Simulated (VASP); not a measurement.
# NaF: convergence, rigid-band doping

NaF, Fm-3m (no. 225), 2 atoms in the cell. PBE, rigid bands at a fixed Fermi level; PAW potentials Na_pv, F (PBE set). VASP 6.6.1.

Wanted: carrier densities within 10 %.

Carrier densities: for Fermi levels at -0.1, 0 and 0.05 eV from the valence top, then at -0.05, 0 and 0.1 eV from the conduction bottom; negative numbers are holes.

POSCAR:
```
NaF
1.0
    0.0000000000      2.3200000000      2.3200000000
    2.3200000000      0.0000000000      2.3200000000
    2.3200000000      2.3200000000      0.0000000000
Na F
1 1
Direct
    0.0000000000      0.0000000000      0.0000000000
    0.5000000000      0.5000000000      0.5000000000
```

The series start from k mesh: 24 × 24 × 24; Cutoff ENCUT (eV): 400. Each series keeps the choices made before it, and each single choice may use up half of a tolerance. Times cover all steps of a run.

## k mesh

| k mesh | Carrier densities, largest deviation |
|---|---|
| 8 × 8 × 8 | 466 % |
| 15 × 15 × 15 | 14 % |
| 24 × 24 × 24 | 0.41 % |
| 34 × 34 × 34 (reference) | 0 % |

Chosen: 24 × 24 × 24, the loosest value from which every tighter one stays within half of the tolerance.

## Cutoff ENCUT (eV)

| Cutoff ENCUT (eV) | Carrier densities, largest deviation |
|---|---|
| 300 | 80 % |
| 400 | 3.1 % |
| 500 | 0.75 % |
| 700 (reference) | 0 % |

Chosen: 400.

## All choices together

| Input | Carrier densities, largest deviation |
|---|---|
| the mesh of a ground-state run (naive) | 466 % |
| chosen settings | 3.1 % |
| reference settings throughout | 0 % |

The tolerance is met.

Values of the reference run: Carrier densities: -1.02e22, -2.16e21, -7.86e20, 6.59e18, 1.78e19, 7.78e19 cm^-3.

## The input

INCAR.step1:
```
PREC = Accurate
ENCUT = 400
EDIFF = 1E-6
ISMEAR = 0
SIGMA = 0.02
LASPH = T
LREAL = F
ALGO = Normal
NELM = 120
LWAVE = F
LCHARG = T
NBANDS = 14
KPAR = 2
GGA = PE
```

INCAR.step2, as INCAR.step1 but for:
```
- LWAVE = F
- LCHARG = T
+ LCHARG = F
+ ISTART = 0
+ LWAVE = T
+ ICHARG = 11
```

INCAR.step3:
```
PREC = Accurate
ENCUT = 400
EDIFF = 1E-6
ISMEAR = -1
SIGMA = 0.04309
LASPH = T
LREAL = F
ALGO = None
NELM = 1
LCHARG = F
NBANDS = 14
GGA = PE
ISTART = 1
LWAVE = F
ICHARG = 11
KPAR = 2
EFERMI = -2.2274
```

INCAR.step4, as INCAR.step3 but for:
```
- EFERMI = -2.2274
+ EFERMI = -2.1274
```

INCAR.step5 to INCAR.step8 change the same tag again: EFERMI = -2.0774, 4.1189, 4.1689, 4.2689.

KPOINTS.step1:
```
k-points
0
Gamma
  8 8 8
```

KPOINTS.step2:
```
Automatic mesh
0
Gamma
  24 24 24
  0 0 0
```

Commands (each step's output is kept before the next begins):
```
cat potpaw_PBE.64/Na_pv/POTCAR potpaw_PBE.64/F/POTCAR > POTCAR
cp INCAR.step1 INCAR
cp KPOINTS.step1 KPOINTS
mpirun -np 2 vasp_std > vasp.out
cp INCAR.step2 INCAR
cp KPOINTS.step2 KPOINTS
mpirun -np 2 vasp_std > vasp.out
cp INCAR.step3 INCAR
mpirun -np 2 vasp_std > vasp.out
cp INCAR.step4 INCAR
mpirun -np 2 vasp_std > vasp.out
cp INCAR.step5 INCAR
mpirun -np 2 vasp_std > vasp.out
cp INCAR.step6 INCAR
mpirun -np 2 vasp_std > vasp.out
cp INCAR.step7 INCAR
mpirun -np 2 vasp_std > vasp.out
cp INCAR.step8 INCAR
mpirun -np 2 vasp_std > vasp.out
```

The chosen input took VASP 6.6.1 85 s on 2 cores (AMD EPYC 7R43 (Zen 3)), a shared host.

## An input that fails: Fermi levels taken from another run whose energies lie 1 eV higher

It runs to its end, but against the unchanged starting input it is off by 31280 % in the carrier densities.

Changes against the starting input:
```
(step 3)
- EFERMI = -2.2274
+ EFERMI = -1.2274
(step 4)
- EFERMI = -2.1274
+ EFERMI = -1.1274
(step 5)
- EFERMI = -2.0774
+ EFERMI = -1.0774
(step 6)
- EFERMI = 4.1189
+ EFERMI = 5.1189
(step 7)
- EFERMI = 4.1689
+ EFERMI = 5.1689
(step 8)
- EFERMI = 4.2689
+ EFERMI = 5.2689
```
